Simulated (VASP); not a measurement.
The system is Ti3Au.

```
Ti Au
1.0
    -1.95944    1.95944    3.83980
     1.95944   -1.95944    3.83980
     1.95944    1.95944   -3.83980
Ti Au
3 1
Direct
  0.75000 0.25000 0.50000
  0.25000 0.75000 0.50000
  0.50000 0.50000 0.00000
  0.00000 0.00000 0.00000
```

The cell was built by a generator and needn't be a form met in nature.

* Program: VASP 6.6.1
* Task: relaxation of cell and atoms
* Functional: r2SCAN
* Potentials or basis: VASP PAW PBE potentials, release 64 (Ti_sv, Au)
* Cutoff: 600 eV
* k mesh: 7 × 7 × 7
* Occupations: methfessel-paxton, width 0.1 eV
* Spin: no spin polarisation

At the start: pressure 23.6 GPa; volume 14.74 Å³/atom.

Q: How do energy, volume and symmetry change on relaxing?

A: Over 9 steps the energy falls by 190.0 meV/atom and the volume is 16.70 Å³/atom (+13.3 %); space group I4/mmm (No. 139, to 0.05 Å).

Step by step:
| step | energy change (eV) | largest force (eV/Å) | pressure (GPa) | volume (Å³) |
| --- | --- | --- | --- | --- |
| 1 | 0.0000 | 0.0000 | 23.62 | 58.97 |
| 2 | 0.1082 | 0.0000 | -16.71 | 79.48 |
| 3 | -0.5844 | 0.0000 | -1.46 | 67.79 |
| 4 | -0.5848 | 0.0000 | -1.02 | 67.57 |
| 5 | -0.6847 | 0.0000 | -1.02 | 67.47 |
| 6 | -0.7591 | 0.0000 | -0.76 | 67.14 |
| 7 | -0.7591 | 0.0000 | -0.80 | 67.17 |
| 8 | -0.7579 | 0.0000 | 1.20 | 66.23 |
| 9 | -0.7600 | 0.0000 | -0.01 | 66.80 |

Final structure:
```
CELL_PARAMETERS angstrom
-1.95757 1.95757 4.35771
1.95757 -1.95757 4.35771
1.95757 1.95757 -4.35771
ATOMIC_POSITIONS crystal
Ti 0.75000 0.25000 0.50000
Ti 0.25000 0.75000 0.50000
Ti 0.50000 0.50000 0.00000
Au 0.00000 0.00000 0.00000
```

Caveat: the PAW data sets were made with another functional, which shifts forces and pressure a little.

The r2SCAN cell relaxation behind this (4 atoms in its input) took 45 min of wall time on one MPI rank of Intel Xeon Platinum 8375C (Ice Lake). Command: `mpirun -np 1 vasp_std > vasp.out`. The host was shared with other jobs, which can slow a run.
